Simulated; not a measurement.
Relaxing copper (dhcp)

These are results of DFT, PBE, plane waves (420 eV) with PAW, scalar-relativistic, not measurements.

k-point mesh 14×14×4, Fermi-Dirac smearing 0.1 eV, no spin polarisation. Cell and atoms relax.

Starting structure:

```cif
data_structure
_symmetry_space_group_name_H-M 'P 1'
_symmetry_Int_Tables_number 1
_cell_length_a 2.5562
_cell_length_b 2.5562
_cell_length_c 8.3484
_cell_angle_alpha 90.000
_cell_angle_beta 90.000
_cell_angle_gamma 120.000
_cell_volume 47.24
loop_
_atom_site_label
_atom_site_type_symbol
_atom_site_fract_x
_atom_site_fract_y
_atom_site_fract_z
_atom_site_occupancy
Cu1 Cu 0.00000 0.00000 0.00000 1
Cu2 Cu 0.00000 0.00000 0.50000 1
Cu3 Cu 0.33333 0.66667 0.25000 1
Cu4 Cu 0.66667 0.33333 0.75000 1
```

Task: The pressure at the start is 1.9 GPa. By how much does the volume change?

Result: From 11.81 to 11.97 Å³ per atom, 1.3 %. The final cell has a = 2.567 Å, c = 8.385 Å (c/a = 3.266).

Task: How much energy does the relaxation gain?

Result: 0.9 meV per atom.

The PBE relaxation behind this (4 atoms in its input) took 38 s on one thread of Intel Xeon Platinum 8259CL (Skylake/Cascade Lake). The host was shared, so the time is rough. The program was a development build.
